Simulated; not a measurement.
Structure: In2BiN, ordered on the zincblende lattice (P-4m2) with 4 atoms a cell, at its r2SCAN minimum. Space group P-4m2 (No. 115), tetragonal; a = 3.425 Å, c = 8.224 Å in the conventional setting, 24.12 Å³ an atom. Around N lie 4 In at 2.17 Å; around In lie 2 N at 2.17 Å and 2 Bi at 3.26 Å; around Bi lie 4 In at 3.26 Å and 4 Bi at 3.43 Å.

```
CELL_PARAMETERS angstrom
3.42501 0.00000 0.00000
0.00000 3.42501 0.00000
0.00000 0.00000 8.22439
ATOMIC_POSITIONS crystal
N 0.00000 0.00000 0.00000
In 0.00000 0.50000 0.83745
Bi 0.50000 0.50000 0.50000
In 0.50000 0.00000 0.16255
```

The questions ask for values computed with a plane-wave code on this geometry. No magnetic order and no zero-point or thermal motion; the cell was built from a prototype and may be hypothetical.

Task: Is there a gap with PBE, and of what kind?

Result: PBE gives no gap: the lowest nominally empty band dips 3.25 eV below the top of the last filled one (its bottom at R, the top at Γ), so the cell is a metal or semimetal at this level.

Task: How does the gap change from PBE to PBE+SOC (8×8×4)?

Result: With PBE+SOC the bands overlap by 2.43 eV (counted from 1, band 46 peaks at Γ and band 47 bottoms out at R): no gap.

Task: Estimate the gap with r2SCAN on 8×8×4.

Result: With r2SCAN the bands overlap by 3.45 eV (counted from 1, band 23 peaks at Γ and band 24 bottoms out at R): no gap.

Task: What do these levels agree on?

Result: No level opens a gap, but no hybrid is among them, and semilocal functionals can close a real gap.

Only the levels marked +SOC include spin-orbit coupling.

Time and hardware: 5 timed runs behind this (inputs of 4 atoms) took 19 s to 3.2 min of wall time each (median 71 s), on 2 threads of Arm Neoverse N1. Among them: PBE band structure, 19 s; r2SCAN single point, 33 s; r2SCAN relaxation, 2.5 min; PBE relaxation, 3.2 min. Launch command: `dft run input.yaml --threads 2 --pin off --max-ram 2211MiB --backend cpu --events-out ev --progress --plain --runs-dir out`. Each time covers all that its run computed. The hosts were shared with other jobs. The program was a development build.
